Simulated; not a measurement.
# GdIn3 (AuCu3-type structure)

The computed numbers are results of PBE, scalar-relativistic (collinear spin) in a plane-wave PAW code at 420 eV, 8×8×4 k-mesh, Gaussian smearing of 0.05 eV; PAW files: the program's generated set soft_2.

```yaml
crystal:
  lattice:
    - [4.67403, 0.00000, 0.00000]
    - [0.00000, 4.67403, 4.67403]
    - [0.00000, 0.00000, 9.34805]
  atoms:
    - { symbol: Gd, position: [0.00000, 0.00000, 0.00000] }
    - { symbol: In, position: [0.00000, 0.50000, 0.00000] }
    - { symbol: In, position: [0.50000, 0.50000, 0.75000] }
    - { symbol: In, position: [0.50000, 0.00000, 0.25000] }
    - { symbol: Gd, position: [0.00000, 0.00000, 0.50000] }
    - { symbol: In, position: [0.00000, 0.50000, 0.50000] }
    - { symbol: In, position: [0.50000, 0.50000, 0.25000] }
    - { symbol: In, position: [0.50000, 0.00000, 0.75000] }
```

The structure was built from a prototype; whether the compound forms in it isn't claimed.

Magnetic state: antiferromagnetic, site spin moments Gd 7.05, -7.05 μB.

The run above is the reference. The same cell was run again with other input settings; several of them aren't fit for production, so the rows show the settings' effect and aren't properties of the material.

| keys changed | outcome | ΔE (meV/atom) | P (GPa) | gap on the mesh (eV) | cell moment (μB) | largest force component (eV/Å) | SCF iterations | rough core-seconds | new warnings |
| --- | --- | --- | --- | --- | --- | --- | --- | --- | --- |
| none (reference) | converged | 0.0 | 0.0 | metal | 0.00 | 0.000 | – | – | – |
| scf.convergence.dr2_threshold: 1e-09 | converged | 0.0 | 0.0 | metal | 0.00 | 0.000 | 13 | 90 | stress scf threshold loose |
| scf.occupations.method: "gaussian" → "cold"; scf.occupations.width: 0.05 → 0.025 | converged | 0.1 | 0.0 | metal | 0.00 | 0.000 | 13 | 70 | – |

These changes also left energy (to 0.1 meV/atom), pressure, gap, moment and forces as in the reference: scf.convergence.dr2_threshold: 1e-11 | scf.mixing.preconditioner: "kerker".

ΔE is the energy with the smearing extrapolated to zero. It is left out where the change alters the Hamiltonian or the spin treatment. The varied runs start from atomic densities (corrected by the program's trained start where that serves), with the default search for lower states unless a row changes it, while the reference went on from a saved state, so a magnet may end in another state whatever the setting.

Q: What happens with these changes: hamiltonian.dispersion: "d3bj"; scf.n_extra_bands: 32?

A: outcome converged, P (GPa) -2.6, gap on the mesh (eV) metal, cell moment (μB) 0.00, largest force component (eV/Å) 0.000, SCF iterations 11, rough core-seconds 80.

Q: What happens with these changes: scf.lower_state_search: "standard"; scf.mixing.preconditioner: "none"; hamiltonian.hubbard: {"sites": [{"species": "Gd", "l": "f", "u_eff": 2.0}], "double_counting": "fll"}?

A: outcome converged, P (GPa) 0.0, gap on the mesh (eV) metal, cell moment (μB) 0.00, largest force component (eV/Å) 0.000, SCF iterations 12, rough core-seconds 90, new warnings filled band counts differ across k points.

The pair part of a dispersion correction pulls inward (a three-body part mostly pushes out), and in metals and ionic crystals with large ions it often overbinds.

1 further run (cut off, refused for memory, with changed atoms or starts, or in doubt) is left out.

Of the reference: Without a U the 4f levels of Gd lie too near the Fermi level, so their share of the states there, and what hangs on it, is overstated. Spin–orbit coupling, which matters for such heavy elements, is left out. The run wasn't fully tested for a lower electronic state. Site moments are of spin, integrated over atomic spheres.

Hardware used for the timed runs behind this: 2 threads of Arm Neoverse V2. The hosts were shared with other jobs. The program was a development build.
